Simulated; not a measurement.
This guess for HfH2F2 is about to be relaxed.

```cif
data_structure
_symmetry_space_group_name_H-M 'P 1'
_symmetry_Int_Tables_number 1
_cell_length_a 4.8908
_cell_length_b 4.8908
_cell_length_c 4.8908
_cell_angle_alpha 136.440
_cell_angle_beta 136.440
_cell_angle_gamma 63.300
_cell_volume 54.84
loop_
_atom_site_label
_atom_site_type_symbol
_atom_site_fract_x
_atom_site_fract_y
_atom_site_fract_z
_atom_site_occupancy
Hf1 Hf 0.00000 0.00000 0.00000 1
H1 H 0.75000 0.25000 0.50000 1
H2 H 0.25000 0.75000 0.50000 1
F1 F 0.38000 0.38000 0.00000 1
F2 F 0.62000 0.62000 0.00000 1
```

The calculation used DFT PBE, scalar-relativistic, plane waves, PAW. Cutoff 420 eV, Gaussian smearing, Γ-centred meshes. Cell and atoms relax first on a coarse mesh and then on a finer one. In between, the cell is made exact in the group found at 0.06 Å. In metals the finer mesh still leaves noise of several meV/atom or more. The steps can't lower the symmetry of their start. No spin polarisation.

A guess keeps its type if space group and coordination stay and the shape of the cell changes little (axis ratios within about 15 %, angles within 6°); the volume may change.

**Question.** Does this structure survive the relaxation?

**Answer.** It doesn't keep its type. The symmetry stays I4/mmm (No. 139). The volume per atom grows by 8.3 %, from 11.0 to 11.9 Å³. The shortest distance goes from 2.00 Å (F–F) to 1.92 Å (Hf–F). The ratio c/a of the conventional cell changes by a factor of 0.59. Counting neighbours within 15 % of an atom's shortest distance, the start has F 5, H 4, Hf 18 and the end F 2, H 4, Hf 2. In detail, at the end Hf is surrounded by 2 F at 1.92 Å; H has 4 F at 2.25 Å (long against covalent radii, as for large ions); around F lie 1 Hf at 1.92 Å, 1 F at 2.20 Å and 4 H at 2.25 Å.

```
CELL_PARAMETERS angstrom
-2.21719 2.21719 3.02019
2.21719 -2.21719 3.02019
2.21719 2.21719 -3.02019
ATOMIC_POSITIONS crystal
Hf 0.00000 0.00000 0.00000
H 0.75000 0.25000 0.50000
H 0.25000 0.75000 0.50000
F 0.31776 0.31776 0.00000
F 0.68224 0.68224 0.00000
```

Energies over the elements count from the elements' standard structures at the same level (F₂, H₂ as molecules), with no fitted energy shifts.

**Question.** At what energy does it end?

**Answer.** −0.73 eV/atom.

The last run used a 12×12×12 mesh for its 5-atom cell and Gaussian smearing of 0.10 eV. Spin–orbit coupling, which can matter for Hf, is left out. With hydrogen, zero-point motion can shift formation energies by some tens of meV/atom. Symmetry constrained the relaxation, so the result can be a saddle point. Another cell of HfH2F2 relaxed alike, in Cmmm, lies 0.89 eV/atom lower, so this cell isn't the stable form at this level.

Wall time of the runs with 5 atoms in the input, where recorded: PBE single point, 3 s; PBE cell relaxation (3 runs), 31 to 94 s each. They ran on one thread of Arm Neoverse V1. Launch command: `dft run input.yaml --threads 1 --pin off --max-ram 2560MiB --backend cpu --events-out ev --progress --plain --runs-dir out`. This isn't a like-for-like benchmark. The hosts were shared, so the times are rough. The program was a development build.
